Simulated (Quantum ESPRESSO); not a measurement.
# KCl (Sylvite): modes at Γ and the response to a field, part 2 of 4

Which modes does KCl (Sylvite) have at the zone centre?

Quantum ESPRESSO 7.5; DFT LDA, scalar-relativistic, plane waves, PseudoDojo norm-conserving pseudopotentials.

So far. Step 2 (A first look): A gap of 4.7 eV opens on this mesh, so the crystal is taken as an insulator; the start stands at -2.0 GPa. Step 4 (Ground state): The cell stands at -0.001 GPa, close enough for phonons.

## (5) Linear response at Γ

At q = 0 one unit cell holds all displacements; symmetry groups them into irreducible representations that are solved one by one. The response to a field gives ε∞ and the Born charges, which polar modes need.

The input, ph.in:

```
phonons
&inputph
   prefix = 'x'
   outdir = './tmp'
   fildyn = 'g.dyn'
   tr2_ph = 1.0d-18
   epsil = .true.
/
0.000000000000 0.000000000000 0.000000000000
```

Started as:

```
$ OMP_NUM_THREADS=1 mpirun -n 4 ph.x -nk 4 -in ph.in > ph.out
```

The program printed:

```text
[banners, grids, parts of the stress and lines that vanish by symmetry left out]
[banner, memory and clock lines left out]
Program PHONON v.7.5

     ./tmp/x.save/

     IMPORTANT: XC functional enforced from input :
     Exchange-correlation= PW
                           (   1   4   0   0   0   0   0)
     Any further DFT definition will be discarded
     Please, verify this is what you really want

     G-vector sticks info

     Reading collected, re-writing distributed wavefunctions in ./tmp/

     Number and degeneracy of irreps per q-point
       N         xq(1)         xq(2)         xq(3)   N irreps
       1   0.000000000   0.000000000   0.000000000       2
        3   3

     Calculation of q =    0.0000000   0.0000000   0.0000000

     phonons

     bravais-lattice index     =            2
     lattice parameter (alat)  =      11.4802  a.u.
     unit-cell volume          =     378.2587 (a.u.)^3
     number of atoms/cell      =            2
     number of atomic types    =            2
     kinetic-energy cut-off    =      79.0000  Ry
     charge density cut-off    =     316.0000  Ry
     convergence threshold     =      1.0E-18
     beta                      =       0.7000
     number of iterations used =            4
     Exchange-correlation= PW
                           (   1   4   0   0   0   0   0)

     celldm(1)=   11.48021  celldm(2)=    0.00000  celldm(3)=    0.00000
     celldm(4)=    0.00000  celldm(5)=    0.00000  celldm(6)=    0.00000

     crystal axes: (cart. coord. in units of alat)
               a(1) = ( -0.5000  0.0000  0.5000 )
               a(2) = (  0.0000  0.5000  0.5000 )
               a(3) = ( -0.5000  0.5000  0.0000 )

     reciprocal axes: (cart. coord. in units 2 pi/alat)
               b(1) = ( -1.0000 -1.0000  1.0000 )
               b(2) = (  1.0000  1.0000  1.0000 )
               b(3) = ( -1.0000  1.0000 -1.0000 )

     Atoms inside the unit cell:

     Cartesian axes

     site n.  atom      mass           positions (alat units)
        1  K      39.0983   tau(    1) = (    0.00000    0.00000    0.00000  )
        2  Cl     35.4500   tau(    2) = (   -0.50000    0.50000    0.50000  )

     Computing dynamical matrix for
                    q = (   0.0000000   0.0000000   0.0000000 )

     49 Sym.Ops. (with q -> -q+G )

     G cutoff = 1054.9373  (  35749 G-vectors)     FFT grid: ( 45, 45, 45)
     number of k points=    29
                       cart. coord. in units 2pi/alat
        k(    1) = (   0.0000000   0.0000000   0.0000000), wk =   0.0039062
        k(    2) = (  -0.1250000   0.1250000  -0.1250000), wk =   0.0312500
        k(    3) = (  -0.2500000   0.2500000  -0.2500000), wk =   0.0312500
        [... further k-points left out ...]

     PseudoPot. # 1 for K  read from file:
     ./pseudo/K.upf
     Pseudo is Norm-conserving + core correction, Zval =  9.0
     Using radial grid of 2170 points,  6 beta functions with:
                l(1) =   0
                l(2) =   0
                l(3) =   1
                l(4) =   1
                l(5) =   2
                l(6) =   2

     PseudoPot. # 2 for Cl read from file:
     ./pseudo/Cl.upf
     Pseudo is Norm-conserving + core correction, Zval =  7.0
     Using radial grid of 1016 points,  6 beta functions with:
                l(1) =   0
                l(2) =   0
                l(3) =   1
                l(4) =   1
                l(5) =   2
                l(6) =   2

     Mode symmetry, O_h (m-3m)  point group:

     Electric field:
     Dielectric constant
     Born effective charges as d Force / d E

     Atomic displacements:
     There are    2 irreducible representations

     Representation     1      3 modes -  To be done

     Representation     2      3 modes -  To be done

     Alpha used in Ewald sum =   2.8000

     Electric Fields Calculation

      iter #   1   av.it.:   6.0
      thresh= 1.000E-02 alpha_mix =  0.700 |ddv_scf|^2 =  4.743E-08

      iter #   2   av.it.:  12.3
      thresh= 2.178E-05 alpha_mix =  0.700 |ddv_scf|^2 =  6.625E-09

      iter #   3   av.it.:  11.7
      thresh= 8.139E-06 alpha_mix =  0.700 |ddv_scf|^2 =  5.122E-11

      iter #   4   av.it.:  11.7
      thresh= 7.157E-07 alpha_mix =  0.700 |ddv_scf|^2 =  5.777E-12

      iter #   5   av.it.:  11.6
      thresh= 2.403E-07 alpha_mix =  0.700 |ddv_scf|^2 =  1.491E-13

      iter #   6   av.it.:  11.7
      thresh= 3.861E-08 alpha_mix =  0.700 |ddv_scf|^2 =  1.535E-16

      iter #   7   av.it.:  11.8
      thresh= 1.239E-09 alpha_mix =  0.700 |ddv_scf|^2 =  1.343E-17

      iter #   8   av.it.:  11.6
      thresh= 3.665E-10 alpha_mix =  0.700 |ddv_scf|^2 =  3.173E-20

     End of electric fields calculation

          Dielectric constant in cartesian axis

          (       2.511617162      -0.000000000       0.000000000 )
          (       0.000000000       2.511617162      -0.000000000 )
          (       0.000000000      -0.000000000       2.511617162 )

          Effective charges (d Force / dE) in cartesian axis without acoustic sum rule applied (asr)

           atom    1  K     Mean Z*:        1.10949
      Ex  (        1.10949        0.00000        0.00000 )
      Ey  (        0.00000        1.10949        0.00000 )
      Ez  (        0.00000        0.00000        1.10949 )
           atom    2  Cl    Mean Z*:       -1.11005
      Ex  (       -1.11005       -0.00000        0.00000 )
      Ey  (       -0.00000       -1.11005        0.00000 )
      Ez  (        0.00000        0.00000       -1.11005 )

          Effective charges Sum: Mean:       -0.00057
             -0.00057       -0.00000        0.00000
             -0.00000       -0.00057        0.00000
              0.00000        0.00000       -0.00057

          Effective charges (d Force / dE) in cartesian axis with asr applied:
           atom    1  K     Mean Z*:        1.10977
      E*x (        1.10977        0.00000       -0.00000 )
      E*y (        0.00000        1.10977       -0.00000 )
      E*z (        0.00000        0.00000        1.10977 )
           atom    2  Cl    Mean Z*:       -1.10977
      E*x (       -1.10977       -0.00000        0.00000 )
      E*y (       -0.00000       -1.10977        0.00000 )
      E*z (       -0.00000       -0.00000       -1.10977 )

     Representation #   1 modes #   1   2   3

     Self-consistent Calculation

      iter #   1   av.it.:   6.0
      thresh= 1.000E-02 alpha_mix =  0.700 |ddv_scf|^2 =  2.369E-07

      iter #   2   av.it.:  11.9
      thresh= 4.868E-05 alpha_mix =  0.700 |ddv_scf|^2 =  4.011E-08

      iter #   3   av.it.:  11.9
      thresh= 2.003E-05 alpha_mix =  0.700 |ddv_scf|^2 =  3.633E-10

      iter #   4   av.it.:  12.0
      thresh= 1.906E-06 alpha_mix =  0.700 |ddv_scf|^2 =  1.596E-11

      iter #   5   av.it.:  11.9
      thresh= 3.995E-07 alpha_mix =  0.700 |ddv_scf|^2 =  4.382E-13

      iter #   6   av.it.:  11.9
      thresh= 6.620E-08 alpha_mix =  0.700 |ddv_scf|^2 =  1.259E-15

[...]
End of self-consistent calculation

     Convergence has been achieved

     Representation #   2 modes #   4   5   6

     Self-consistent Calculation

[...]
iter #   2   av.it.:  12.0
      thresh= 7.321E-05 alpha_mix =  0.700 |ddv_scf|^2 =  9.071E-08

      iter #   3   av.it.:  11.9
      thresh= 3.012E-05 alpha_mix =  0.700 |ddv_scf|^2 =  9.126E-10

      iter #   4   av.it.:  11.9
      thresh= 3.021E-06 alpha_mix =  0.700 |ddv_scf|^2 =  3.625E-11

      iter #   5   av.it.:  12.0
      thresh= 6.021E-07 alpha_mix =  0.700 |ddv_scf|^2 =  4.271E-13

      iter #   6   av.it.:  11.9
      thresh= 6.535E-08 alpha_mix =  0.700 |ddv_scf|^2 =  9.845E-16

      iter #   7   av.it.:  11.9
      thresh= 3.138E-09 alpha_mix =  0.700 |ddv_scf|^2 =  4.342E-17

      iter #   8   av.it.:  12.0
      thresh= 6.589E-10 alpha_mix =  0.700 |ddv_scf|^2 =  3.777E-20

     End of self-consistent calculation

     Convergence has been achieved

     Number of q in the star =    1
     List of q in the star:
          1   0.000000000   0.000000000   0.000000000

          Dielectric constant in cartesian axis

          (       2.511617162      -0.000000000       0.000000000 )
          (       0.000000000       2.511617162      -0.000000000 )
          (       0.000000000      -0.000000000       2.511617162 )

          Effective charges (d Force / dE) in cartesian axis without acoustic sum rule applied (asr)

           atom    1  K     Mean Z*:        1.10949
      Ex  (        1.10949        0.00000        0.00000 )
      Ey  (        0.00000        1.10949        0.00000 )
      Ez  (        0.00000        0.00000        1.10949 )
           atom    2  Cl    Mean Z*:       -1.11005
      Ex  (       -1.11005       -0.00000        0.00000 )
      Ey  (       -0.00000       -1.11005        0.00000 )
      Ez  (        0.00000        0.00000       -1.11005 )

          Effective charges Sum: Mean:       -0.00057
             -0.00057       -0.00000        0.00000
             -0.00000       -0.00057        0.00000
              0.00000        0.00000       -0.00057

          Effective charges (d Force / dE) in cartesian axis with asr applied:
           atom    1  K     Mean Z*:        1.10977
      E*x (        1.10977        0.00000       -0.00000 )
      E*y (        0.00000        1.10977       -0.00000 )
      E*z (        0.00000        0.00000        1.10977 )
           atom    2  Cl    Mean Z*:       -1.10977
      E*x (       -1.10977       -0.00000        0.00000 )
      E*y (       -0.00000       -1.10977        0.00000 )
      E*z (       -0.00000       -0.00000       -1.10977 )

     Diagonalizing the dynamical matrix

     q = (    0.000000000   0.000000000   0.000000000 )

 **************************************************************************
     freq (    1) =      -0.031576 [THz] =      -1.053254 [cm-1]
     freq (    2) =      -0.031576 [THz] =      -1.053254 [cm-1]
     freq (    3) =      -0.031576 [THz] =      -1.053254 [cm-1]
     freq (    4) =       4.842525 [THz] =     161.529233 [cm-1]
     freq (    5) =       4.842525 [THz] =     161.529233 [cm-1]
     freq (    6) =       4.842525 [THz] =     161.529233 [cm-1]
 **************************************************************************

     Mode symmetry, O_h (m-3m)  point group:

     freq (   1-   3) =         -1.1  [cm-1]   --> T_1u G_15  G_4- I
     freq (   4-   6) =        161.5  [cm-1]   --> T_1u G_15  G_4- I
```

It took 4.9 min on 4 MPI ranks of Arm Neoverse N1, shared host; 19 min of CPU time.

Numbers from this step:

| Property | Result |
| --- | --- |
| miss of the charge sum rule | 5.60e-4 e |
| largest acoustic frequency at the zone centre before the sum rule | -1.05 cm⁻¹ |
| highest optical zone-centre mode (no LO-TO term) | 161.5 cm⁻¹ |
| lowest optical zone-centre mode | 161.5 cm⁻¹ |
| mean high-frequency dielectric constant | 2.512 |
| largest Born charge in size (third of the trace) | 1.11 e |

Born charge (rows field, columns displacement), before the sum rule (e), principal values of the symmetric part by kind of site:

| atom | atoms with these values | low | middle | high | mean |
| --- | --- | --- | --- | --- | --- |
| K1 | 1 | 1.11 | 1.11 | 1.11 | 1.11 |
| Cl2 | 1 | -1.11 | -1.11 | -1.11 | -1.11 |

In full for K1:

```
1.11 0.00 0.00
0.00 1.11 0.00
0.00 0.00 1.11
```

High-frequency dielectric tensor:

```
2.51 0.00 0.00
0.00 2.51 0.00
0.00 0.00 2.51
```

The acoustic modes at Γ come out as far as 1.1 cm⁻¹ from zero, where they should vanish, a small numerical error; the Born charges miss their sum rule by 5.6e-4 e, which is good.

## (6) Zone-centre analysis

A rigid shift of the crystal must cost nothing, but grids and finite bases break this; the acoustic sum rule is imposed before the matrix is diagonalised again. With Born charges the intensities follow, and the static dielectric tensor.

The input, dynmat.in:

```
&input
   fildyn = 'g.dyn'
   asr = 'simple'
   fileig = 'dynmat.eig'
   lperm = .true.
/
```

Started as:

```
$ dynmat.x -in dynmat.in > dynmat.out
```

The program printed:

```text
[banner, memory and clock lines left out]
Program DYNMAT v.7.5

     Reading Dynamical Matrix from file g.dyn
     ...Force constants read
     ...epsilon and Z* read
     A direction for q was not specified:TO-LO splitting will be absent

     Polarizability (A^3 units)
     multiply by 0.664950 for Clausius-Mossotti correction
         6.742552    0.000000    0.000000
        -0.000000    6.742552   -0.000000
         0.000000   -0.000000    6.742552

     IR activities are in (D/A)^2/amu units

# mode   [cm-1]    [THz]      IR
    1     -0.00   -0.0000    0.0000
    2     -0.00   -0.0000    0.0000
    3      0.00    0.0000    0.0000
    4    161.53    4.8426    1.5283
    5    161.53    4.8426    1.5283
    6    161.53    4.8426    1.5283

Electronic dielectric permittivity tensor (relative, adimensional)
         2.511617    0.000000    0.000000
        -0.000000    2.511617   -0.000000
         0.000000   -0.000000    2.511617

 ... with zone-center polar mode contributions
         4.740238    0.000000   -0.000000
        -0.000000    4.740238    0.000000
        -0.000000    0.000000    4.740238
```

Wall time 0.49 s (1 thread).

Read from the output:

| Item | Value |
| --- | --- |
| mean static dielectric constant | 4.740 |

Unit eigenvectors of the mass-weighted matrix after the sum rule; no LO-TO term. The modes at Γ (shares of kinetic energy by element, %):

| mode | frequency (cm⁻¹) | symmetry | K % | Cl % |
| --- | --- | --- | --- | --- |
| 1 | 0.0 | acoustic | 52 | 48 |
| 2 | 0.0 | acoustic | 52 | 48 |
| 3 | 0.0 | acoustic | 52 | 48 |
| 4 | 161.5 | T1u | 48 | 52 |
| 5 | 161.5 | T1u | 48 | 52 |
| 6 | 161.5 | T1u | 48 | 52 |

Displacements in mode 4 (161.5 cm⁻¹), the largest set to 1:
```
K1  -0.28 -0.91  0.00
Cl2  0.31  1.00  0.00
```

Degenerate modes summed, no LO-TO term. Lines of the infrared spectrum (strongest = 100):

| position (cm⁻¹) | lines merged | label | IR intensity, relative |
| --- | --- | --- | --- |
| 162 | 3 | T1u | 100 |

Static dielectric tensor (ions relaxed, fixed cell):

```
4.74 0.00 0.00
0.00 4.74 0.00
0.00 0.00 4.74
```

The rule moves no optical mode by more than 0.1 cm⁻¹.

## (7) Modes along a direction of q (1 0 0)

A longitudinal polar mode sets up a macroscopic field that stiffens it; the term hangs on the direction from which q goes to zero.

The input, dynmat.in:

```
&input
   fildyn = 'g.dyn'
   asr = 'simple'
   fileig = 'dynmat.eig'
   q(1) = 1.0
   q(2) = 0.0
   q(3) = 0.0
/
```

Started as:

```
$ dynmat.x -in dynmat.in > dynmat.out
```

The program printed:

```text
[banner, memory and clock lines left out]
Program DYNMAT v.7.5

     Reading Dynamical Matrix from file g.dyn
     ...Force constants read
     ...epsilon and Z* read

     Polarizability (A^3 units)
     multiply by 0.664950 for Clausius-Mossotti correction
         6.742552    0.000000    0.000000
        -0.000000    6.742552   -0.000000
         0.000000   -0.000000    6.742552

     IR activities are in (D/A)^2/amu units

# mode   [cm-1]    [THz]      IR
    1     -0.00   -0.0000    0.0000
    2     -0.00   -0.0000    0.0000
    3     -0.00   -0.0000    0.0000
    4    161.53    4.8426    1.5283
    5    161.53    4.8426    1.5283
    6    221.91    6.6528    1.5283
```

Elapsed: 0.48 s, on 1 thread.

Read from the output:

```yaml
highest_mode_moved_by_the_lo_to_term: 221.9 cm⁻¹
```

Zone-centre frequencies as printed; negative means imaginary. Modes:

| mode | frequency (cm⁻¹) |
| --- | --- |
| 1 | 0 |
| 2 | 0 |
| 3 | 0 |
| 4 | 161.5 |
| 5 | 161.5 |
| 6 | 221.9 |

The field moves one mode, from 162 to 222 cm⁻¹; the others stay.

## (8) Ground state, volume × 0.94

Bonds stiffen under compression, so frequencies follow the volume; the atoms are not relaxed anew.

The input, scf.in:

```
&control
   calculation = 'scf'
   prefix = 'x'
   outdir = './tmp'
   pseudo_dir = './pseudo'
   tprnfor = .true.
   tstress = .true.
/
&system
   ibrav = 2
   celldm(1) = 11.24584962
   nat = 2
   ntyp = 2
   ecutwfc = 79.0
   occupations = 'fixed'
   nbnd = 10
/
&electrons
   conv_thr = 1.0d-12
   mixing_beta = 0.7
   electron_maxstep = 100
/
ATOMIC_SPECIES
 K      39.0983  K.upf
 Cl     35.4500  Cl.upf
ATOMIC_POSITIONS crystal
 K      0.000000000   0.000000000   0.000000000
 Cl     0.500000000   0.500000000   0.500000000
K_POINTS automatic
 8 8 8 0 0 0
```

Started as:

```
$ OMP_NUM_THREADS=1 mpirun -n 4 pw.x -nk 4 -in scf.in > scf.out
```

The program printed:

```text
[banners, grids, parts of the stress and lines that vanish by symmetry left out]
[banner, memory and clock lines left out]
Program PWSCF v.7.5

[...]
kinetic-energy cutoff     =      79.0000  Ry
     charge density cutoff     =     316.0000  Ry
     scf convergence threshold =      1.0E-12
[...]
Exchange-correlation= SLA  PW   NOGX NOGC
                           (   1   4   0   0   0   0   0)
[...]
48 Sym. Ops., with inversion, found
[...]
number of k points=    29
[...]
End of self-consistent calculation
[...]
highest occupied, lowest unoccupied level (ev):     1.9063    7.2647
!    total energy              =     -92.93197577 Ry
[...]
convergence has been achieved in  10 iterations
[...]
atom    1 type  1   force =     0.00000000    0.00000000    0.00000000
     atom    2 type  2   force =     0.00000000    0.00000000    0.00000000
     Total force =     0.000000     Total SCF correction =     0.000000
[...]
total   stress  (Ry/bohr**3)                   (kbar)     P=       17.53
[...]
XML data file, charge density, pseudopotentials, collected wavefunctions
```

The job ended after 16 s (4 MPI ranks; 65 s of CPU time).

Read from the output:

```
volume per atom   : 26.34 Å³
pressure          : 1.753 GPa
gap on the k-mesh : 5.358 eV
```

(Part 2 of 4 ends here.)

[Host names and launcher messages were left out of these logs when they were recorded.]

[Logs are printed without paths, hosts, clocks, repeated set-up lines and the standing remarks that a program may print on its own settings, such as how far it seeks lower states.]

[Hosts, paths, dates, database ids (printed as entryN), source tags and the programs' standing remarks are cut or masked in the printed files.]
